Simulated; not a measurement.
# Is this Te₂Pd structure a true minimum?

The cell was reached from a generator's guess, though it ends in a space group that the part of the Crystallography Open Database at hand lists for this formula.

All numbers below come from DFT PBE, scalar-relativistic, plane waves, PAW. Cutoff 420 eV; k points 12×12×8 on the computed 3-atom cell (Γ-centred); Gaussian smearing, width 0.10 eV; no spin polarisation.

The cell below (3 atoms, space group P-3m1 (No. 164)) is relaxed within its symmetry.

```
Te Pd
1.0
     4.10282    0.00000    0.00000
    -2.05141    3.55314    0.00000
     0.00000    0.00000    5.20446
Te Pd
2 1
Direct
  0.66667 0.33333 0.26276
  0.33333 0.66667 0.73724
  0.00000 0.00000 0.00000
```

For the test a repeat of it with 6 atoms (edges 4.10, 4.10, 10.41 Å) was strained at random (σ = 1.5 % a component), the atoms were moved at random (σ = 0.05 Å), and all was relaxed again on a coarse 6×6×2 mesh (in the run’s order of axes) with 0.20 eV smearing, with no symmetry imposed.

These runs have no spin–orbit coupling, which can matter for Te.

Question: Does it come back?

Answer: It returns, within 1 meV/atom of the unmoved cell on that mesh and with the same symmetry when read at 0.1 Å (P-1 at 0.01 Å, so small strains and shifts remain). So it is stable against the distortions that fit this cell and that this random move excites. Modes that don't fit the cell aren't tested.

Wall times, where recorded: PBE single point (6 atoms), 6.3 s; PBE cell relaxation (2 runs, 3 to 6 atoms), 86 s to 3.7 min each. They ran on one thread of Arm Neoverse V1. Launch command: `dft run input.yaml --threads 1 --pin off --max-ram 2560MiB --backend cpu --events-out ev --progress --plain --runs-dir out`. This isn't a like-for-like benchmark. The hosts were shared, so the times are rough. The program was a development build.
